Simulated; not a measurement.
**AlH₃: relaxed-ion elastic tensor**

Computed with DFT PBE, scalar-relativistic, plane waves, PAW. Cutoff 420 eV, 6×6×8 k-points (Γ-centred), fixed occupations. No spin polarisation.

Equilibrium structure at this level:
```xyz
8
Lattice="4.7178 0.0000 0.0000 0.0000 4.7178 0.0000 0.0000 0.0000 3.4306" Properties=species:S:1:pos:R:3 pbc="T T T"
Al    2.3589    2.3589    0.0000
Al    0.0000    0.0000    0.0000
H     3.8275    1.4686    0.0000
H     3.2491    3.8275    0.0000
H     2.3589    2.3589    1.7153
H     0.8902    3.2491    0.0000
H     1.4686    0.8902    0.0000
H     0.0000    0.0000    1.7153
```

It was reached by relaxing an invented guess, and it needn't be the stable form of this composition.

Task: Give the relaxed-ion elastic constants (GPa, Voigt order xx yy zz yz xz xy, on the Cartesian axes of the cell above).

Result:
```
 76.1  15.6   9.1   0.0   0.0   0.0
 15.6  76.1   9.1   0.0   0.0   0.0
  9.1   9.1 162.7   0.0   0.0   0.0
  0.0   0.0   0.0  32.1   0.0   0.0
  0.0   0.0   0.0   0.0  32.1   0.0
  0.0   0.0   0.0   0.0   0.0  68.1
```

Task: Is the crystal stable against homogeneous strain?

Result: Yes: the least eigenvalue of the tensor is 32.1 GPa.

Task: And the moduli of a polycrystal (Hill averages)?

Result: B = 41 GPa, G = 42 GPa, E = 94 GPa, ν = 0.11.

The PBE elastic-constant run behind this (8 atoms in its input) needed 2.1 min (wall time) on one thread of Arm Neoverse V1, with a peak memory of 0.39 GiB. Command: `dft run input.yaml --threads 1 --pin off --max-ram 2048MiB --backend cpu --events-out ev --progress --plain --runs-dir out`. The host was shared, so the time is rough. The program was a development build.
